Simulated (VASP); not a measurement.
# C3OH6: single point with RPBE+D3(BJ)

The system is C3OH6, in a box.

```
CELL_PARAMETERS angstrom
14.32816 0.00000 0.00000
0.00000 14.82816 0.00000
0.00000 0.00000 15.32816
ATOMIC_POSITIONS crystal
C 0.53360 0.55119 0.44018
C 0.46760 0.49001 0.48806
C 0.48297 0.46415 0.57949
O 0.50147 0.40080 0.51001
H 0.60490 0.54394 0.46564
H 0.51191 0.62199 0.44793
H 0.53444 0.53599 0.36995
H 0.39531 0.48970 0.46440
H 0.42363 0.44743 0.62143
H 0.54517 0.48947 0.61309
```

* Program: VASP 6.6.1
* Task: single point
* Functional: RPBE
* Dispersion: D3(BJ)
* Potentials or basis: VASP PAW PBE potentials, release 64 (C, O, H)
* Cutoff: 400 eV
* k mesh: 1 × 1 × 1
* Occupations: gaussian, width 0.01 eV
* Spin: no spin polarisation
* Further INCAR settings: ALGO = Fast; EDIFF = 1e-07; ISYM = 0

| Quantity | Value |
| --- | --- |
| Largest force | 0.295 eV/Å |
| Gap between the frontier levels | 5.52 eV |
| Dispersion energy per atom | -0.076 eV |

Forces in eV/Å, atoms in the order of the input:
```
C    0.084  0.094 -0.061
C   -0.161  0.107 -0.075
C    0.014  0.114  0.204
O    0.092 -0.262 -0.098
H    0.000 -0.014  0.020
H   -0.018  0.018  0.004
H    0.001 -0.039 -0.015
H    0.004  0.013  0.007
H   -0.021 -0.025  0.008
H    0.004 -0.006  0.007
```

Levels at points of the mesh, in eV from the valence-band top:
```tsv
k point	band 9	band 10	band 11	band 12	band 13	band 14	band 15	band 16
(0.00, 0.00, 0.00)	-2.96	-2.71	-1.14	0.00	5.52	6.05	6.07	6.16
```

Wall time 100 s on 4 MPI ranks on Intel(R) Xeon(R) Platinum 8488C (Sapphire Rapids), on a shared host, peak memory 0.61 GiB a rank.

Caveat: the PAW data sets were made with another functional, which shifts forces and pressure a little. As with any semilocal functional, this RPBE gap is likely too small.
